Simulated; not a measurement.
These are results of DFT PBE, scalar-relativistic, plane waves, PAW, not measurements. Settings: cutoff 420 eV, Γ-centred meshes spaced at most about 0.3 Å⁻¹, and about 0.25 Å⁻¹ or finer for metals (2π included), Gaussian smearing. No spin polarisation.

All energies are static (0 K, no zero-point motion).

Question: Which of these relaxed structures of Ca4AlO is the lowest in energy?
A. Space group P-6m2 (No. 187), hexagonal, a = 8.643 Å, c = 3.342 Å. Around Ca on a site of symmetry -6m2 lie 2 Ca at 3.34 Å and 6 Ca at 3.57 Å; around Ca on a site of symmetry mm2 lie 2 O at 2.48 Å, 4 Ca at 3.17–3.34 Å and 2 Ca at 3.57 Å; around Al lie 2 Al at 3.34 Å; O has 6 Ca at 2.48 Å.
B. Space group I422 (No. 97), tetragonal, a = 6.953 Å, c = 6.846 Å. Ca has 2 Al at 3.05 Å, 2 O at 3.05 Å and 7 Ca at 3.57–3.78 Å; around Al lie 8 Ca at 3.05 Å and 2 O at 3.42 Å; O has 8 Ca at 3.05 Å and 2 Al at 3.42 Å.
C. Space group P4/mmm (No. 123), tetragonal, a = 4.457 Å, c = 9.251 Å. Around Ca on a site of symmetry 4mm lie 1 O at 2.98 Å, 1 Ca at 3.30 Å, 4 Al at 3.56 Å and 4 Ca at 3.72 Å; Ca on a site of symmetry mmm is surrounded by 2 O at 2.23 Å, 4 Ca at 3.15 Å and 4 Ca at 3.72 Å; Al is surrounded by 8 Ca at 3.56 Å; around O lie 4 Ca at 2.23 Å and 2 Ca at 2.98 Å.

Answer: C. The next of these, B, lies 232 meV/atom higher. Counting Al or Ca atoms around O (for each partner element, those within 1.25 times its shortest distance or 1.15 times the sum of covalent radii, where it is the nearest in units of that sum or under 1.3; the shortest distance is added where it exceeds 1.18 times the sum of covalent radii): C has O 4; B has O 8 from 3.0 Å; A has O 6. All come from invented guesses.

A magnetic state wasn't ruled out in cells without spin, among them P4/mmm, I422, P-6m2. Cells relaxed within their symmetry can be saddle points. Some types were kept out of the candidates beforehand, so the set may lack a known form.
